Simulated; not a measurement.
The elements of this relaxed trial crystal are hidden behind letters.

```
lattice vectors (Å)
   0.0000    2.5409    5.8123
   2.4310    0.0000    5.8123
   2.4310    2.5409    0.0000
fractional positions
X 0.0000 0.0000 0.0000
Z 0.3583 0.3583 0.6417
Z 0.6417 0.6417 0.3583
```

All numbers below come from an electronic-structure code, DFT PBE, scalar-relativistic, plane waves, PAW. Cutoff 420 eV, Γ-centred 14×14×14 mesh (3-atom cell), Gaussian smearing of 0.10 eV, no spin polarisation.

| Item | Value |
| --- | --- |
| Space group | Fmmm (No. 69) |
| Conventional cell | a = 4.862 Å, b = 5.082 Å, c = 11.625 Å |
| Volume per atom | 23.93 Å³ |
| Density | 6.14 g/cm³ |
| Formation energy | +0.30 eV/atom |
| Gap on the 14×14×14 mesh of the 3-atom cell | 0 eV (a metal) |

Energies are uncorrected and count from the elements' standard states at the same level.

Problem. X is a p-block element of period 3 and Z is a p-block element of period 5. Which elements are they?

Solution. X = Si, Z = Sn, so the formula is SiSn2. Density times volume gives a mean mass of 6.14 × 23.93/1.6605 = 88.5 u per atom, and this set has 88.5 u. Si is surrounded by 8 Sn at 2.94–3.03 Å and 4 Si at 3.52 Å; Sn is surrounded by 4 Si at 2.94–3.03 Å, 1 Sn at 3.30 Å and 8 Sn at 3.50–3.58 Å. Other sets within the hints have nearly the same mass, so mass alone doesn't settle it; this one was computed.

A structure relaxed within its symmetry needn't be a true minimum. Another cell of SiSn2 relaxed alike, in P-3m1, lies 106 meV/atom lower, so this cell isn't the stable form at this level.

Wall times, where recorded: PBE single point (3 atoms), 10 s; PBE cell relaxation (3 runs, 3 to 6 atoms), 78 s to 11 min each. They ran on one thread of Intel Xeon at 2.5 GHz (Skylake/Cascade Lake). Launch command: `dft run input.yaml --threads 1 --pin off --max-ram 2560MiB --backend cpu --events-out ev --progress --plain --runs-dir out`. Each time covers all that its run computed. The hosts were shared, and the program was a development build.
